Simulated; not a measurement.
## An O vacancy in monoclinic HfO2, 95 atoms, charge +2

Method: DFT, PBEsol, PAW, plane waves.

Command:

```sh
dft run in.yaml --threads 8 --pin off --max-ram 76000MiB --runs-dir r --events-out ev --progress --plain --backend cuda --devices 0,
```

The input less its lattice and atoms:

```yaml
crystal:
  symmetry: { detect: false }
kpoints:
  mp_grid: { grid: [1, 1, 1], shift: [0.25, 0.25, 0.25] }
hamiltonian:
  xc: pbesol
total_charge: 2
scf:
  occupations: { method: fermi_dirac, width: 0.01 }
relax:
  f_tol: 0.03
  max_steps: 80
  escape_saddle: false
  adjacent_minimum: "off"
output:
  forces: true
  eigenvalues: true
  populations: true
  charged_corrections: { epsilon: 18 }
```

Start:

```xyz
95
Lattice="10.1920 0.0000 -0.0281 0.0000 10.3531 0.0000 -1.7307 0.0000 10.3983" Properties=species:S:1:pos:R:3 pbc="T T T"
Hf    1.2423    0.2293    1.0891
Hf    0.3751    0.2226    6.2905
Hf    1.2360    5.4338    1.0937
Hf    0.3663    5.3978    6.2927
Hf    6.3242    0.2427    1.0447
Hf    5.4648    0.1985    6.2955
Hf    6.3357    5.4003    1.0300
Hf    5.4342    5.4285    6.2828
Hf    3.4244    2.7790    1.5151
Hf    2.5803    2.8193    6.7356
Hf    3.4339    8.0073    1.5105
Hf    2.5596    7.9876    6.6672
Hf    8.5221    2.8002    1.5155
Hf    7.6827    2.7835    6.7048
Hf    8.5277    7.9685    1.5199
Hf    7.6710    7.9887    6.6782
Hf    2.9732    4.9610    4.1146
Hf    2.1762    4.9628    9.2680
Hf    3.0102   10.1129    4.0915
Hf    2.1523   10.1286    9.2989
Hf    8.0987    4.9549    4.0980
Hf    7.2333    4.9492    9.2749
Hf    8.0776   10.1457    4.0751
Hf    7.2216   10.1388    9.2827
Hf    0.7920    2.3500    3.6532
Hf   -0.0659    2.3628    8.8206
Hf    0.7871    7.5460    3.6504
Hf   -0.0430    7.5263    8.9035
Hf    5.8783    2.3495    3.6554
Hf    5.0206    2.3558    8.8471
Hf    5.8757    7.5574    3.6256
Hf    5.0155    7.5787    8.8569
O     0.0724    1.7719    1.7876
O    -0.7910    1.7218    6.9362
O     0.0566    6.8781    1.7507
O    -0.7736    6.9224    7.0041
O     5.1753    1.7648    1.7497
O     4.2728    1.7533    6.9313
O     5.1622    6.8901    1.7607
O     4.3114    6.9280    6.9436
O     4.5748    4.3263    0.8348
O     4.6384    9.5207    0.8058
O     3.7291    9.5408    6.0376
O     9.7174    4.2715    0.7512
O     8.8304    4.3708    6.0123
O     9.6758    9.5008    0.8099
O     8.7947    9.4751    6.0152
O     4.1759    3.4465    3.4097
O     3.3013    3.4012    8.6466
O     4.1740    8.6352    3.4255
O     3.3019    8.6069    8.6023
O     9.2530    3.4397    3.4055
O     8.4065    3.4503    8.6229
O     9.2633    8.6365    3.4069
O     8.4113    8.5824    8.5825
O    -0.3634    0.8153    4.3534
O    -1.1887    0.8024    9.5712
O    -0.3503    6.0147    4.3606
O    -1.2176    6.0267    9.5942
O     4.7040    0.8750    4.3622
O     3.8351    0.8278    9.6000
O     4.7087    6.0292    4.3493
O     3.8650    6.0137    9.5786
O     1.8904    3.9525    2.4757
O     1.0207    3.9024    7.6668
O     1.8705    9.0968    2.5089
O     1.0293    9.0957    7.7148
O     6.9409    3.9404    2.4827
O     6.0450    3.9452    7.6203
O     6.9673    9.1365    2.5232
O     6.1529    9.1010    7.6769
O     2.8289    1.3186    0.0992
O     1.9330    1.3325    5.2834
O     2.8041    6.5174    0.0867
O     1.9179    6.5329    5.3147
O     7.8873    1.3060    0.0851
O     7.0214    1.3421    5.2603
O     7.8882    6.5202    0.0826
O     7.0388    6.5224    5.2713
O     2.3580    1.2459    2.6762
O     1.5155    1.2699    7.8795
O     2.3814    6.4468    2.7077
O     1.5019    6.4209    7.8939
O     7.4611    1.2561    2.6795
O     6.5824    1.2708    7.8565
O     7.4701    6.4217    2.6880
O     6.6187    6.4034    7.8651
O     1.4763    3.8482    5.0791
O     0.5760    3.8471   10.2881
O     1.4158    8.9795    5.0914
O     0.5656    9.0307   10.3012
O     6.4980    3.8606    5.0617
O     5.6414    3.8484   10.2698
O     6.5120    8.9971    5.0903
O     5.6330    9.0238   10.2588
```

Steps:

```csv
step,energy less the first (eV),largest force component (eV/Å)
start,0.000,4.485
1,-2.852,0.972
2,-3.363,0.171
3,-3.382,0.022
4,-3.382,0.022
```

End:

```xyz
95
Lattice="10.1920 0.0000 -0.0281 0.0000 10.3531 0.0000 -1.7307 0.0000 10.3983" Properties=species:S:1:pos:R:3 pbc="T T T"
Hf    1.2208    0.2071    1.0760
Hf    0.3406    0.1850    6.2575
Hf    1.2054    5.4053    1.0462
Hf    0.3835    5.4088    6.2914
Hf    6.3281    0.2381    1.0580
Hf    5.4590    0.2253    6.2463
Hf    6.3229    5.3833    1.0716
Hf    5.6759    5.4884    6.3013
Hf    3.4203    2.7934    1.5082
Hf    2.4483    2.6446    6.8033
Hf    3.4341    7.9895    1.4908
Hf    2.5798    7.9704    6.7028
Hf    8.5307    2.7928    1.4897
Hf    7.6803    2.7983    6.6823
Hf    8.5083    7.9856    1.4922
Hf    7.6929    8.0412    6.7088
Hf    2.9614    5.0519    3.9649
Hf    2.1270    4.9666    9.3091
Hf    3.0017   10.1122    4.1027
Hf    2.1415   10.1088    9.3182
Hf    8.1354    4.9328    4.0706
Hf    7.2291    4.9584    9.3075
Hf    8.0690   10.1405    4.0705
Hf    7.2064   10.1368    9.2971
Hf    0.8216    2.3415    3.6710
Hf   -0.1151    2.3733    8.9093
Hf    0.7691    7.5635    3.6661
Hf   -0.0607    7.5504    8.8707
Hf    5.8787    2.3749    3.6636
Hf    5.0361    2.4028    8.8363
Hf    5.8807    7.5337    3.6707
Hf    5.0216    7.5357    8.8788
O     0.0813    1.7426    1.7935
O    -0.7836    1.7446    6.9725
O     0.0451    6.9246    1.7643
O    -0.7762    6.9359    6.9539
O     5.1419    1.7333    1.7818
O     4.3012    1.8477    6.8631
O     5.1046    6.8354    1.8377
O     4.2658    6.7691    7.0030
O     4.6213    4.2653    0.7657
O     4.6222    9.4827    0.7884
O     3.7379    9.4966    6.0155
O     9.6813    4.3276    0.7934
O     8.8532    4.3255    5.9915
O     9.6704    9.5123    0.8058
O     8.8075    9.5384    5.9822
O     4.1580    3.4733    3.4557
O     3.3860    3.6101    8.3996
O     4.1494    8.5725    3.4186
O     3.3234    8.6235    8.5840
O     9.3047    3.4284    3.4064
O     8.3594    3.4140    8.6075
O     9.2308    8.5946    3.4093
O     8.4135    8.6373    8.5933
O    -0.3703    0.8334    4.3502
O    -1.2560    0.8436    9.5837
O    -0.3081    5.9733    4.3617
O    -1.2338    6.0205    9.5539
O     4.7282    0.8275    4.3445
O     3.8259    0.9247    9.5402
O     4.6991    5.9468    4.5088
O     3.8266    6.0744    9.6216
O     1.8464    3.9331    2.4835
O     0.9614    3.9043    7.7101
O     1.8679    9.0906    2.4815
O     1.0155    9.0967    7.6840
O     6.9852    3.9036    2.4801
O     6.1048    3.9676    7.6539
O     6.9210    9.0861    2.4809
O     6.0910    9.1081    7.6723
O     2.7886    1.3340    0.0966
O     1.9008    1.2947    5.2913
O     2.7960    6.5175    0.0810
O     1.9754    6.4974    5.2730
O     7.8867    1.3410    0.0708
O     7.0259    1.3488    5.2690
O     7.8830    6.5066    0.0849
O     7.0815    6.5421    5.2912
O     2.3719    1.2446    2.7028
O     1.4887    1.2431    7.9052
O     2.3384    6.4455    2.6427
O     1.5076    6.4239    7.8840
O     7.4564    1.2494    2.6677
O     6.5590    1.2735    7.8707
O     7.4476    6.4180    2.6976
O     6.6470    6.4733    7.8905
O     1.7718    3.8693    5.2016
O     0.5620    3.8430   10.2944
O     1.4258    8.9951    5.0913
O     0.5687    9.0201   10.2842
O     6.5255    3.8706    5.0871
O     5.6524    3.8380   10.2618
O     6.5117    9.0204    5.0790
O     5.6438    9.0209   10.2751
```

The run converged.

Time: 10 s of wall time on one NVIDIA GB300 with 8 processor threads, on a host shared with other runs; peak host memory 2.3 GiB.

(1) How much energy did the relaxation gain, and which atom moved most?

The one k point has no symmetry partners, which can distort the end along one axis.

Results:

(1) 3.38 eV in 4 steps, from a start with small random displacements; atom 49 (O) moved 0.33 Å, the median atom 0.05 Å (drift of the whole cell removed).
